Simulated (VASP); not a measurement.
# AgCl: G0W0, by functional

AgCl, Fm-3m (no. 225), 2 atoms in the cell.

| Functional | Quasiparticle gap on the mesh (eV) | Gap of the starting point on the mesh (eV) | Quasiparticle gap at the zone centre (eV) | Starting gap at the zone centre (eV) | Correction of the gap between the band edges on the mesh (eV) | Time (s) |
|---|---|---|---|---|---|---|
| LDA | 2.21 | 0.62 | 4.39 | 3.10 | 1.59 | 29 |
| PBE | 2.27 | 0.88 | 4.51 | 3.38 | 1.39 | 31 |
| PBEsol | 2.21 | 0.70 | 4.46 | 3.21 | 1.51 | 31 |
| r2SCAN | 2.61 | 1.42 | 4.97 | 3.98 | 1.19 | 41 |
| HSE06 | 3.01 | 2.39 | 5.37 | 4.83 | 0.62 | 134 |
| PBE0 | 3.29 | 3.11 | 5.64 | 5.55 | 0.18 | 121 |
| SCAN | 2.60 | 1.36 | 4.91 | 3.93 | 1.24 | 42 |
| RPBE | 2.34 | 1.05 | 4.61 | 3.56 | 1.29 | 31 |

Limits: the gaps are those between levels on the mesh, so a band edge that lies off it isn't seen.

## Input of the first row

INCAR.step1:
```
SYSTEM = AgCl
  PREC = Accurate
  ENCUT = 300
  ISMEAR = 0
  SIGMA = 0.05
  LASPH = .True.
  LREAL = .False.
  GGA = CA
  ALGO = Normal
  EDIFF = 1E-8
  NELM = 150
  LWAVE = .True.
  LCHARG = .False.
  KPAR = 4
```

INCAR.step2, as INCAR.step1 but for:
```
- ALGO = Normal
- NELM = 150
+ ALGO = Exact
+ NELM = 1
+ ISTART = 1
+ NBANDS = 200
+ LOPTICS = .True.
```

INCAR.step3:
```
SYSTEM = AgCl
  PREC = Accurate
  ENCUT = 300
  ISMEAR = 0
  SIGMA = 0.05
  LASPH = .True.
  LREAL = .False.
  GGA = CA
  ALGO = EVGW0
  NBANDS = 200
  NBANDSGW = 13
  ENCUTGW = 160
  NOMEGA = 96
  PRECFOCK = Fast
  ISTART = 1
  LWAVE = .False.
  LCHARG = .False.
  NELMGW = 1
  OMEGAMAX = 20
  KPAR = 4
```

KPOINTS:
```
k-points
0
Gamma
  4 4 4
```

POSCAR:
```
AgCl
1.0
    0.0000000000      2.7350000000      2.7350000000
    2.7350000000      0.0000000000      2.7350000000
    2.7350000000      2.7350000000      0.0000000000
Ag Cl
1 1
Direct
    0.0000000000      0.0000000000      0.0000000000
    0.5000000000      0.5000000000      0.5000000000
```

Commands (each step's output is kept before the next begins):
```
cat potpaw_LDA.64/Ag_GW/POTCAR potpaw_LDA.64/Cl_GW/POTCAR > POTCAR
cp INCAR.step1 INCAR
mpirun -np 4 vasp_std > vasp.out
cp INCAR.step2 INCAR
mpirun -np 4 vasp_std > vasp.out
cp INCAR.step3 INCAR
mpirun -np 4 vasp_std > vasp.out
```

Changes of the last row against the first:
```
(all steps)
- GGA = CA
+ GGA = RP
- cat potpaw_LDA.64/Ag_GW/POTCAR potpaw_LDA.64/Cl_GW/POTCAR > POTCAR
+ cat potpaw_PBE.64/Ag_GW/POTCAR potpaw_PBE.64/Cl_GW/POTCAR > POTCAR
```

VASP 6.6.1 took 29 s on 4 cores (AMD EPYC 9R45 (Zen 5)), a shared host.
